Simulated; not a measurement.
Trial structures of As2CO3: starts and ends

All numbers below come from DFT PBE, scalar-relativistic, plane waves, PAW. Settings: cutoff 420 eV, Γ-centred meshes spaced at most about 0.3 Å⁻¹, and about 0.25 Å⁻¹ or finer for metals (2π included), Gaussian smearing. No spin polarisation in the final relaxations.

Each guess was relaxed in cell and atoms at zero pressure, within the symmetry of its start. All energies are static (0 K, no zero-point motion). Coordination counts O atoms around As and C (those within 1.25 times the shortest such distance or 1.15 times the sum of covalent radii, 1.27 where that leaves under three; a plus sign parts nearer from farther groups; the shortest distance is added where it exceeds 1.18 times the sum of covalent radii).

```csv
guess,made from,start group,V start (Å³/atom),end group,V end (Å³/atom),coordination at the end,gap on mesh (eV),E over the lowest end (meV/atom)
1,random cell,P4/mmm,17.4,P4/mmm,15.6,"As 4+4 from 2.7 Å, C 4 from 1.9 Å",0,978
2,Li3NdSb2 type,P-3m1,16.0,P-3m1,10.6,"As 1, C 2 from 2.2 Å",0,222
3,CsAu3Se2 type,P-3m1,15.4,P-3m1,17.0,"As 3, C 12 from 3.4 Å",0,31
4,LaAl2Pt3 type,P6/mmm,14.4,?,?,?,?,?
5,Hf2CuSb3 type,P-4m2,13.6,P-4m2,10.4,"As 7 from 2.2 Å, C 4 from 2.2 Å",0,0
```

Guess 4 as it starts:

```cif
data_structure
_symmetry_space_group_name_H-M 'P6/mmm'
_symmetry_Int_Tables_number 191
_cell_length_a 5.2195
_cell_length_b 5.2195
_cell_length_c 3.6599
_cell_angle_alpha 90.000
_cell_angle_beta 90.000
_cell_angle_gamma 120.000
_cell_volume 86.35
loop_
_atom_site_label
_atom_site_type_symbol
_atom_site_symmetry_multiplicity
_atom_site_Wyckoff_symbol
_atom_site_fract_x
_atom_site_fract_y
_atom_site_fract_z
_atom_site_occupancy
As1 As 2 c 0.33333 0.66667 0.00000 1
C1 C 1 a 0.00000 0.00000 0.00000 1
O1 O 3 g 0.50000 0.00000 0.50000 1
```

Problem. Predict the end of this guess and its energy over the lowest end.

Solution. It ends in space group P6/mmm (No. 191), with a = 5.599 Å, c = 2.873 Å, 13.0 Å³/atom and no gap. It lies 0.34 eV/atom over the lowest end, above guess 2 and below guess 1. The shortest distance is 2.16 Å (As–O) in this end and 2.17 Å (C–O) in the lowest (guess 5).

```xyz
6
Lattice="5.5991 0.0000 0.0000 -2.7995 4.8489 0.0000 0.0000 0.0000 2.8727" Properties=species:S:1:pos:R:3 pbc="T T T"
As    0.0000    3.2326    0.0000
As    2.7995    1.6163    0.0000
C     0.0000    0.0000    0.0000
O     2.7995    0.0000    1.4363
O    -1.3998    2.4245    1.4363
O     1.3998    2.4245    1.4363
```

The zero of energy is the elements' standard structures at the same level (O₂ as a molecule); no fitted shifts are applied.

Problem. Is the lowest end bound against the elements?

Solution. No: its formation energy is +0.51 eV/atom. It can't be a ground state, since the elements alone are lower.

Weakly bound directions are ill-defined at this level, which has no dispersion term (P-3m1 at 17.0 Å³/atom, P-3m1 at 10.6 Å³/atom), and this can change margins and order among such cells. The zero gap of P-4m2 may come from the functional, which often closes small gaps. A magnetic state wasn't ruled out in cells without spin, among them P-3m1 at 17.0 Å³/atom. The reference forms of As and C are held partly by dispersion forces, which this level lacks. Cells relaxed within their symmetry can be saddle points. A lower structure may well exist outside this small set. Some types were kept out of the candidates beforehand, so the set may lack a known form.

Cost: 5 of the runs behind this (PBE cell relaxation; inputs of 6 atoms) took 2 to 4.4 min of wall time each (median 2.9 min), on one thread of Arm Neoverse N1. Launch command: `dft run input.yaml --threads 1 --pin off --max-ram 2560MiB --backend cpu --events-out ev --progress --plain --runs-dir out`. The hosts were shared, so the times are rough. The program was a development build.
